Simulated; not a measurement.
Input

```yaml
crystal:
  lattice:
    - [3.6543209218, 0.0, 0.0]
    - [-1.8271604609, 3.1647347518, 0.0]
    - [0.0, 0.0, 12.2913876557]
  atoms:
    - { symbol: Pr, position: [1.0, 0.0, 0.0], spin: 2.391 }
    - { symbol: Pr, position: [1.0, 0.0, 0.5], spin: 2.391 }
    - { symbol: Pr, position: [0.3333333333, 0.6666666667, 0.75], spin: -2.397 }
    - { symbol: Pr, position: [0.6666666667, 0.3333333333, 0.25], spin: -2.397 }
hamiltonian:
  xc: rpbe
  pseudopotentials:
    kind: paw
    paw:
      Pr: "pseudopotentials/Pr.paw"
basis:
  ecutwfc: 420
  fft_grid_basis: typed
kpoints:
  mp_grid: { grid: [13, 13, 4], shift: [0, 0, 0] }
magnetization:
  spin_polarized: true
scf:
  occupations: { method: fermi_dirac, width: 0.05 }
```

Terminal output

```
band count auto-derived: 59 (N_el = 52.0; filled up to band 26; 37 by the electrons, moments and atoms)
Engine: dft, x86_64-unknown-linux-gnu
Pseudopotentials: kind: paw
Pseudopotential: Pr, paw, valence charge 13, recommended cutoff 420 eV (normal) 
Functional definition: RPBE
  parameter kappa = 0.804
  parameter beta = 0.06672455060314922
  exchange = rpbe_x(kappa = kappa, mu = beta*pi^2/3)
  correlation = pbe_c(beta = beta)
Crystal: 4 atoms, lattice volume = 142.149 Å³
Basis set: ecut = 420 eV, 2741 PW (Γ)
Bands: 59, of which v1, the nominal top of the filled ones, is band 26 counted from 1 (25 counted from 0)
Symmetry: 24 space group operations
Space group: P63/mmc (ITA 194), of the structure as read, at distance tolerance 5.2e-5 Å
Magnetic group: BNS 194.263 (UNI 1493), of the structure as read, at distance tolerance 5.2e-5 Å
k-points: 63 of 676
Non-local potential: Pr, projectors of the file, l = 0: 3, l = 1: 2, l = 2: 2, l = 3: 3
PAW form: soft (Blöchl's): semilocal exchange-correlation on the pseudo side does not see the compensation charge
PAW frozen core: Pr, regenerated for the run's functional, and the local potential with it (the file was generated under x = pbe(κ = 0.804, μ = 0.2195149727645171), c = pbe(β = 0.06672455060314922))
PAW one-centre angular grid: Pr, 590 points (default); XC on 64 Gauss nodes
Initial density: superposition of atomic densities (chi_scale 0.1, normalization cell)
Starting moments: Σ|m| = 9.576 μB on 4 of 4 sites
Initial wavefunctions: pseudopotential atomic-orbital guess
Functional: x = rpbe, c = pbe(β = 0.06672455060314922)
iter 1 solved again at ethr=6.50e-4 eV; its pass at ethr=3.10e-3 eV (dr2=3.38e-1 eV) is discarded
SCF iter   1: F=—  HF=-27775.287915 eV  |F-HF|=—  |Δ(HF+E_count)|=         —  Δρ=3.14e-2 (↑3.14e-2 ↓3.12e-2)  dr2=3.43e-1  dr2_m=1.20e0  M=-0.086 μB ∫|m|=9.024 μB  β_m=0.30  ethr=6.50e-4  ⟨swp⟩=1.8  Hψ=33234  notcnv=0
Mixer restart at iter 1: flushing history
spin=Collinear: Kerker preconditioning applied to the charge; magnetization (m = ρ↑ − ρ↓) channel mixes plain (no charge-response kernel on spin).
SCF iter   2: F=—  HF=-27775.966933 eV  |F-HF|=—  |Δ(HF+E_count)|=         —  Δρ=2.35e-2 (↑2.35e-2 ↓2.35e-2)  dr2=1.01e-1  dr2_m=6.87e-1  M=-0.083 μB ∫|m|=9.205 μB  β_m=0.30  ethr=6.50e-4  ⟨swp⟩=2.0  Hψ=14868  notcnv=0
...
SCF 7 converged in 13 iterations: F = -27777.761104 eV  dr2 = 8.93e-8
SCF converged after 3 iterations
Stability not told: the SCF's own minimisation came to no verdict on its close; the lowest value that the minimisation read is 2.9e-3 (residual 3.0e-3): no lower mode is shown, and none is ruled out
Magnetization: -0.0715 μB (25.9642 up, 26.0358 down)
Absolute magnetization: 10.2820 μB (∫|ρ↑−ρ↓|, with the PAW one-centre terms)
Spin contamination: 4.4962 ħ² per cell (⟨S²⟩ above its minimum at these occupations)
Per-site moments (μB) at R_I (Å): [(2.3913461771709947, 1.5074073802282661), (2.391346177170994, 1.5074073802282661), (-2.4151723242956322, 1.5074073802282661), (-2.4151723242956313, 1.5074073802282661)]
Free energy (F): -27777.761104 eV
Harris-Foulkes:  -27777.761104 eV  (|F-HF|=8.19e-8)
Internal energy: -27777.572516 eV  (E = F + TS)
E sigma→0 (E₀):  -27777.666810 eV
Entropy (-TS):   -0.188588 eV (-47.147 meV/atom)
Fermi energy:    11.685833 eV
--- Per-component energies (eV) ---
  E_band       = -108.900374
  E_kinetic    = 1356.048475
  E_local      = -2488.737831  (includes V_loc(G=0)·N_el)
  E_nonlocal   = 275.345411
  E_hartree    = 867.239937
  E_xc         = -885.653764
  E_vxc        = -967.982702  (∫ρ·V_xc dr)
  E_paw        = -22626.294686  (= ΣΔE_a)
  E_vpaw       = -18.053437  (= ΣTr[D̂ρ^β])
  E_aug_tail   = -0.000000  (compensation charges beyond the density's cutoff)
  E_ewald      = -4275.168601
  E_core_change = -0.351456  (= ΣΔE_core)
  E_smearing   = -0.188588  (= −TS)
  E_closure    = 0.000000  (closes the sum)
  Σ components = -27777.761104   (vs F -27777.761104, Δ=0.00e0)
--- Band table (eV; the first three rows and the last of 378) ---
  k-point 0 ↑: bands = ["-24.3059", "-24.3023", "-23.2273", "-23.2223", "-6.6294", "-6.3712", "-5.8467", "-5.8424", "-5.8378", "-5.8336", "-5.5490", "-5.2287", "-4.9584", "-4.9547", "-4.9501", "-4.9470", "8.1935", "9.2931", "9.8488", "10.0934", "11.2373", "11.3026", "11.4014", "11.4576", "11.5825", "11.5854", "12.1841", "12.1864", "12.3611", "12.3842", "12.4014", "12.4031", "12.4240", "12.6081", "12.6122", "12.9891", "13.0352", "13.0913", "13.1127", "13.1171", "13.2301", "13.2663", "13.3120", "13.3570", "13.3774", "13.4251", "13.4285", "13.4702", "13.4803", "13.5340", "13.5544", "13.5716", "13.8378", "13.8595", "13.9126", "14.0821", "14.0841", "14.2029", "14.2277"]
  k-point 1 ↑: bands = ["-24.3054", "-24.3028", "-23.2265", "-23.2230", "-6.5992", "-6.4200", "-5.8460", "-5.8430", "-5.8372", "-5.8343", "-5.4913", "-5.2681", "-4.9577", "-4.9548", "-4.9501", "-4.9477", "8.3023", "9.0199", "9.9836", "10.0965", "11.2579", "11.2994", "11.4074", "11.4494", "11.5829", "11.5850", "12.1852", "12.1868", "12.3887", "12.4015", "12.4024", "12.4187", "12.4987", "12.6086", "12.6116", "12.9588", "13.0807", "13.1187", "13.1197", "13.1276", "13.1955", "13.2164", "13.2242", "13.3721", "13.3889", "13.4255", "13.4409", "13.4636", "13.5198", "13.5600", "13.5985", "13.5995", "13.8427", "13.8656", "13.9205", "14.0417", "14.0430", "14.1181", "14.1304"]
  k-point 2 ↑: bands = ["-24.3041", "-24.3041", "-23.2248", "-23.2248", "-6.5181", "-6.5181", "-5.8445", "-5.8445", "-5.8358", "-5.8358", "-5.3712", "-5.3712", "-4.9559", "-4.9559", "-4.9492", "-4.9492", "8.6054", "8.6054", "10.0818", "10.0818", "11.2867", "11.2867", "11.4279", "11.4279", "11.5839", "11.5839", "12.1868", "12.1868", "12.4005", "12.4005", "12.4057", "12.4057", "12.6100", "12.6100", "12.7841", "12.7841", "13.0988", "13.0988", "13.1538", "13.1538", "13.1755", "13.1755", "13.3097", "13.3097", "13.3813", "13.3813", "13.4318", "13.4318", "13.5973", "13.5973", "13.6299", "13.6299", "13.8555", "13.8555", "13.9691", "13.9691", "14.0199", "14.0199", "14.0533"]
  k-point 188 ↓: bands = ["-24.1929", "-24.1927", "-23.1141", "-23.1139", "-6.8563", "-6.8166", "-6.3922", "-6.2604", "-6.1188", "-6.1162", "-5.9010", "-5.7848", "-5.3281", "-5.3019", "-5.2400", "-5.2308", "10.0785", "10.1445", "10.4969", "10.7171", "10.9480", "11.1935", "11.3851", "11.4499", "11.6331", "11.6521", "11.6693", "11.7774", "11.9608", "12.1153", "12.1820", "12.2695", "12.3314", "12.3760", "12.4354", "12.4377", "12.5476", "12.6639", "13.0163", "13.0910", "13.0935", "13.1350", "13.1393", "13.2024", "13.2492", "13.2807", "13.4187", "13.5306", "13.7544", "13.8872", "13.8899", "13.9235", "13.9254", "13.9952", "14.0320", "14.3166", "14.7706", "15.1195", "15.9749"]
```

With an open f shell the SCF can settle in more than one state.

Time and hardware: the run behind this (4 atoms in its input) took 11 min (wall time) on 4 threads (processor not recorded). The program was a development build.
